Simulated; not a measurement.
**Ge started on an Al site and Ge started on an Al site, 3.11 Å apart on the ideal sites in wurtzite AlN, 96 atoms, charge 0**

All numbers come from an electronic-structure code (PAW, plane waves, no spin–orbit coupling) at the single k point (¼, ¼, ¼) without its symmetry partners. The atoms were relaxed with PBEsol in a fixed cell; other functionals are single points on those atoms unless said otherwise. The valence top and gap of the host come from its small cell on a dense mesh, with the band extrema sought between the mesh points, lined up by the mean potential, PBEsol gap 4.09 eV, HSE06 gap 5.54 eV, r²SCAN gap 4.82 eV.

Cell: a = 9.341 Å, b = 10.787 Å, c = 9.967 Å, α = 90.00°, β = 90.00°, γ = 90.00°.

Nearest atoms after relaxation, from the placed atom (for vacancies from the middle of the vacant sites): N at 2.00 Å, N at 2.01 Å, N at 2.04 Å, N at 2.63 Å, Al at 2.87 Å, Al at 3.00 Å, Al at 3.01 Å, Al at 3.08 Å.

Chemical potentials μ are those of reference phases of the elements at zero temperature by the same functional (the usual solids, diamond for C, grey Sn, and the molecules H2, N2, O2, F2, Cl2, Br2 and S8).

```csv
functional,E(defect) − E(host) − Σ nμ + q·E_VBM (eV),monopole (eV),alignment (eV),formation energy at E_F = VBM (eV),moment (μB),"wall time, shared host"
PBEsol,8.42,0.00,0.00,8.42,0 (no spin),40 s on NVIDIA H100 (relaxation)
```

Q: Estimate the formation energy and moment that HSE06 gives on these atoms.

A: 9.34 eV at E_F = VBM, moment 0 (no spin). r²SCAN gives 9.60 eV.

HSE06 one-electron levels near the gap (the ten most localised at most), from the host's valence top:

```
level (eV)  spin  filling  atoms sharing it  element of the atom with most weight
     -0.22  both     2.00              36.9                                spread
     -0.18  both     2.00              43.6                                spread
      0.04  both     2.00               7.9                                     N
      2.99  both     2.00               5.9                                    Ge
```

r²SCAN one-electron levels near the gap (the ten most localised at most), from the host's valence top:

| level (eV) | spin | filling | atoms sharing it | element of the atom with most weight |
| --- | --- | --- | --- | --- |
| -0.20 | both | 2.00 | 42.4 | spread |
| -0.16 | both | 2.00 | 32.9 | spread |
| 0.07 | both | 2.00 | 7.9 | N |
| 2.82 | both | 2.00 | 5.9 | N |

All elements are taken at their own reference at once; growth conditions shift these energies, within the limits that competing phases set.

One k point and a cell of this size can leave errors of several tenths of an eV in such numbers.

The neutral pair holds its two excess electrons in a localised, doubly filled level near mid-gap, at 2.99 eV in HSE06 and 2.82 eV in r²SCAN, rather than in a conduction-like state. The geometry suggests why: around the Ge atom whose neighbours are listed, three N atoms lie at 2.00 to 2.04 Å, long for Ge(IV)–N, while another at 2.63 Å is at most weakly bound. This resembles a DX-type distortion, in which one Ge probably takes both electrons and becomes Ge(II)-like, leaving the other close to Ge(IV). The filled level would then be a Ge 4s-derived lone pair with antibonding N 2p admixture, consistent with its weight being shared between Ge and N. In this state the pair is not a shallow double donor, although the level position is not itself a thermal ionisation energy. Whether the two Ge atoms attract each other remains open without the energies of separate donors.
